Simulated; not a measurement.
Sc started on a Cu site and Sc started on a Cu site, 5.94 Å apart on the ideal sites in zincblende CuI, 64 atoms, charge 0

Theory: DFT, PBEsol, PAW, plane waves.

Command:

```sh
dft run in.yaml --threads 8 --pin off --max-ram 118750MiB --runs-dir r --events-out ev --progress --plain --backend cuda --devices 0, --max-vram 170GiB
```

The input less its lattice and atoms (starting moments on atoms near the defect: 2 μB in all):

```yaml
crystal:
  symmetry: { detect: false }
kpoints:
  mp_grid: { grid: [1, 1, 1], shift: [0.25, 0.25, 0.25] }
hamiltonian:
  xc: pbesol
magnetization:
  spin_polarized: true
scf:
  occupations: { method: fermi_dirac, width: 0.01 }
relax:
  f_tol: 0.03
  max_steps: 80
  escape_saddle: false
  adjacent_minimum: "off"
output:
  forces: true
  eigenvalues: true
  populations: true
```

Start:

```xyz
64
Lattice="11.8817 0.0000 0.0000 0.0000 11.8817 0.0000 0.0000 0.0000 11.8817" Properties=species:S:1:pos:R:3 pbc="T T T"
Cu   11.8678    0.0100   11.8597
Cu    0.0095   11.8731    5.9313
Cu    0.0088    5.9868   11.8711
Cu    5.9468    0.0094   11.8660
Cu    5.9645    0.0180    5.9754
Cu    5.9225    5.9233    0.0135
Cu    2.9793    2.9414   11.8674
Cu    2.9876    2.9944    5.9368
Cu    2.9954    8.9199    0.0288
Cu    2.9512    8.8957    5.9066
Cu    8.8898    2.9875    0.0085
Cu    8.9201    2.9611    5.9681
Cu    8.9139    8.9016   11.8667
Cu    8.9019    8.9147    5.9501
Cu    2.9714   11.8803    2.9715
Cu    2.9739   11.8565    8.9287
Cu    2.9825    5.9380    2.9667
Cu    2.9487    5.9491    8.9328
Cu    8.9464   11.8775    2.9594
Cu    8.9427    0.0137    8.9008
Cu    8.8981    5.9784    2.9676
Cu    8.8976    5.9366    8.9078
Cu    0.0071    2.9749    2.9858
Cu   11.8685    2.9629    8.8937
Cu   11.8739    8.9066    2.9454
Cu   11.8490    8.8918    8.9317
Cu    5.9337    2.9582    2.9611
Cu    5.9580    2.9956    8.9227
Cu    5.9808    8.9082    2.9600
Cu    5.9280    8.8969    8.9021
Sc    0.0051    5.9550    5.9579
Sc    5.9235    5.9284    5.9335
I     1.4850    1.4786    1.5019
I     1.4778    1.4915    7.4256
I     1.5019    7.4720    1.5072
I     1.4676    7.4610    7.4288
I     7.4309    1.4848    1.4972
I     7.4211    1.5276    7.3986
I     7.3919    7.4476    1.4862
I     7.4552    7.3872    7.4213
I     4.4550    4.4809    1.4666
I     4.4296    4.4393    7.4103
I     4.4865   10.4089    1.4724
I     4.4325   10.3956    7.4170
I    10.3867    4.4889    1.4717
I    10.4062    4.4583    7.4287
I    10.4008   10.3995    1.4847
I    10.3624   10.4203    7.4266
I     4.4682    1.4792    4.4419
I     4.4640    1.4700   10.3811
I     4.4616    7.4315    4.4499
I     4.4681    7.4347   10.3790
I    10.3876    1.5049    4.4991
I    10.3952    1.4831   10.3882
I    10.3672    7.4018    4.4705
I    10.4037    7.4488   10.4150
I     1.4623    4.4581    4.4619
I     1.4955    4.4317   10.3825
I     1.4345   10.4102    4.4624
I     1.4978   10.4010   10.4043
I     7.4289    4.4547    4.4539
I     7.3904    4.4653   10.3890
I     7.4233   10.3634    4.4953
I     7.4386   10.3983   10.3655
```

Steps:

```
 step  energy less the first (eV)  largest force component (eV/Å)
start                       0.000                           1.207
    1                      -1.539                           0.202
    2                      -1.617                           0.357
    3                      -1.668                           0.041
    4                      -1.670                           0.018
```

A structure on the way, about -1.62 eV from the start:

```xyz
64
Lattice="11.8817 0.0000 0.0000 0.0000 11.8817 0.0000 0.0000 0.0000 11.8817" Properties=species:S:1:pos:R:3 pbc="T T T"
Cu   11.8736    0.0177    0.0079
Cu    0.0156    0.0095    5.9288
Cu    0.0080    5.9395    0.0100
Cu    5.9324    0.0102    0.0069
Cu    5.9488    0.0157    5.9367
Cu    5.9358    5.9336    0.0128
Cu    2.9639    2.9644    0.0006
Cu    2.9493    2.8893    5.9139
Cu    2.9787    8.9236    0.0135
Cu    2.9975    9.0285    5.9048
Cu    8.9079    2.9698    0.0081
Cu    8.8947    2.8739    5.9128
Cu    8.9119    8.9208    0.0032
Cu    8.9397    9.0428    5.9056
Cu    2.9648    0.0124    2.9631
Cu    2.9800    0.0026    8.9153
Cu    2.9533    5.9108    2.8850
Cu    2.9888    5.9152    9.0353
Cu    8.9112    0.0087    2.9612
Cu    8.9200    0.0111    8.9120
Cu    8.8902    5.9240    2.8682
Cu    8.9398    5.9088    9.0399
Cu   11.8499    2.9344    2.9287
Cu    0.0071    2.9193    8.9510
Cu    0.0033    8.9603    2.9077
Cu   11.8764    8.9924    8.9916
Cu    5.9070    2.9191    2.9254
Cu    5.9343    2.9342    8.9537
Cu    5.9438    8.9551    2.9290
Cu    5.9349    8.9822    8.9825
Sc   11.8758    5.9340    5.9323
Sc    5.9465    5.9245    5.9209
I     1.4878    1.4730    1.4673
I     1.4648    1.4581    7.4400
I     1.4660    7.4412    1.4578
I     1.6693    7.5976    7.5934
I     7.4305    1.4669    1.4612
I     7.3966    1.4677    7.4422
I     7.3940    7.4462    1.4564
I     7.6238    7.5945    7.5935
I     4.4661    4.4336    1.4545
I     4.3190    4.3275    7.5142
I     4.4406   10.4250    1.4675
I     4.4911   10.4264    7.4384
I    10.4108    4.4429    1.4509
I    10.2676    4.3083    7.5241
I    10.3759   10.4269    1.4566
I    10.4324   10.4336    7.4407
I     4.4636    1.4566    4.4407
I     4.4378    1.4646   10.4209
I     4.3302    7.5090    4.3203
I     4.4835    7.4463   10.4277
I    10.4140    1.4516    4.4353
I    10.3790    1.4660   10.4189
I    10.2668    7.5300    4.3006
I    10.4318    7.4476   10.4325
I     1.5496    4.3441    4.3431
I     1.4503    4.4336   10.4229
I     1.4546   10.4213    4.4243
I     1.5092   10.4408   10.4380
I     7.5083    4.3290    4.3179
I     7.3881    4.4321   10.4274
I     7.3931   10.4307    4.4298
I     7.4447   10.4362   10.4273
```

End:

```
Cu Sc I
1.0
    11.88167    0.00000    0.00000
     0.00000   11.88167    0.00000
     0.00000    0.00000   11.88167
Cu Sc I
30 2 32
Direct
  0.99965 0.00093 0.00066
  0.00027 0.00081 0.50021
  0.00032 0.50023 0.00051
  0.49992 0.00077 0.00047
  0.50046 0.00085 0.50001
  0.50068 0.50068 0.00052
  0.25012 0.25003 0.00024
  0.24914 0.24103 0.49905
  0.24974 0.75097 0.00024
  0.25090 0.75962 0.49764
  0.75021 0.25010 0.00009
  0.74917 0.24178 0.49877
  0.74962 0.75084 0.00048
  0.75119 0.75904 0.49742
  0.25022 0.00052 0.24973
  0.24984 0.00071 0.75054
  0.24910 0.49922 0.24062
  0.25088 0.49787 0.75943
  0.75002 0.00049 0.24982
  0.74947 0.00072 0.75057
  0.74918 0.49914 0.24155
  0.75119 0.49762 0.75866
  0.99817 0.24563 0.24523
  0.00031 0.24625 0.75421
  0.00028 0.75458 0.24603
  0.99760 0.75566 0.75516
  0.49853 0.24573 0.24526
  0.50021 0.24635 0.75418
  0.50010 0.75473 0.24618
  0.49785 0.75514 0.75480
  0.00319 0.50181 0.50143
  0.50109 0.50168 0.50135
  0.12604 0.12333 0.12306
  0.12269 0.12318 0.62651
  0.12261 0.62685 0.12281
  0.13869 0.63866 0.63844
  0.62615 0.12334 0.12293
  0.62282 0.12352 0.62636
  0.62281 0.62679 0.12344
  0.63832 0.63788 0.63763
  0.37683 0.37394 0.12216
  0.36415 0.36403 0.63416
  0.37376 0.87704 0.12273
  0.37632 0.87757 0.62588
  0.87646 0.37405 0.12249
  0.86517 0.36438 0.63345
  0.87363 0.87696 0.12280
  0.87600 0.87751 0.62592
  0.37676 0.12273 0.37355
  0.37377 0.12308 0.87672
  0.36403 0.63438 0.36358
  0.37627 0.62623 0.87730
  0.87662 0.12267 0.37366
  0.87364 0.12308 0.87657
  0.86512 0.63391 0.36416
  0.87611 0.62612 0.87719
  0.13475 0.36391 0.36366
  0.12229 0.37339 0.87735
  0.12229 0.87772 0.37316
  0.12560 0.87736 0.87697
  0.63383 0.36455 0.36429
  0.62240 0.37360 0.87721
  0.62248 0.87750 0.37333
  0.62563 0.87697 0.87681
```

The calculation finished and met its thresholds.

Time: 15 s of wall time on one NVIDIA GB200 with 8 processor threads, on a host shared with other runs; peak host memory 2.8 GiB.

**Question.** How much energy did the relaxation gain, and which atom moved most?

**Answer.** 1.67 eV in 4 steps, from a start with small random displacements; atom 40 (I) moved 0.28 Å, the median atom 0.05 Å (drift of the whole cell removed).

The moment started at 2 μB and ended at 0.0 μB; no other spin state is shown. The program warned that the state may not be the lowest. The one k point has no symmetry partners, which can distort the end along one axis.
